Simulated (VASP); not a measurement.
Set up this calculation in VASP 6.6.1, as the native input.

```yaml
Task: relaxation of the atoms
Functional: PBE
Potentials_or_basis: VASP PAW PBE potentials, release 64 (Mg, O)
Cutoff: 520 eV
k_mesh: 14 × 14 × 1
Occupations: methfessel-paxton, width 0.2 eV
Spin: no spin polarisation
Further_INCAR_settings: ALGO = Normal; EDIFF = 1e-06; IBRION = 2; EDIFFG = -0.01; NSW = 60
```

The structure of MgO lies in POSCAR:

```
MgO
1.0
    2.5666536938      0.0000000000      0.0000000000
    0.0000000000      2.5666536938      0.0000000000
    0.0000000000      0.0000000000     22.2600000000
Mg O
5 5
Direct
    0.0000000000      0.0000000000      0.3369272237
    0.5000000000      0.5000000000      0.4184590401
    0.0000000000      0.0000000000      0.4999908564
    0.5000000000      0.5000000000      0.5815226728
    0.0000000000      0.0000000000      0.6630544891
    0.5000000000      0.5000000000      0.3369272237
    1.0000000000      1.0000000000      0.4184590401
    0.5000000000      0.5000000000      0.4999908564
    1.0000000000      1.0000000000      0.5815226728
    0.5000000000      0.5000000000      0.6630544891
```

The cell was built by a generator and needn't be a form met in nature.

These files were run (other wordings do the same):

INCAR

```
ALGO = Normal ; EDIFF = 1E-6
EDIFFG = -0.01 ; ENCUT = 520
GGA = PE ; IBRION = 2
ISIF = 2 ; ISMEAR = 1
KPAR = 4 ; LASPH = True
LCHARG = False ; LREAL = False
LWAVE = False ; NELM = 80
NSW = 60 ; PREC = Accurate
SIGMA = 0.2
```

KPOINTS

```
k-points
0
Gamma
  14 14 1
```

Potentials or basis: VASP PAW PBE potentials, release 64 (Mg, O).

The run is started by

```bash
$ cat potpaw_PBE.64/Mg/POTCAR potpaw_PBE.64/O/POTCAR > POTCAR
$ mpirun -np 4 vasp_std > vasp.out
```

It gave:

The energy gained by relaxing is 561.0 meV/atom, the ionic steps are 29 and the largest force after relaxing is 0.008 eV/Å. The band gap on the k mesh is 3.66 eV, direct.

It took 11 min on 4 MPI ranks on Intel(R) Xeon(R) Platinum 8375C CPU @ 2.90GHz (Ice Lake) (shared host), peak memory 0.32 GiB a rank.
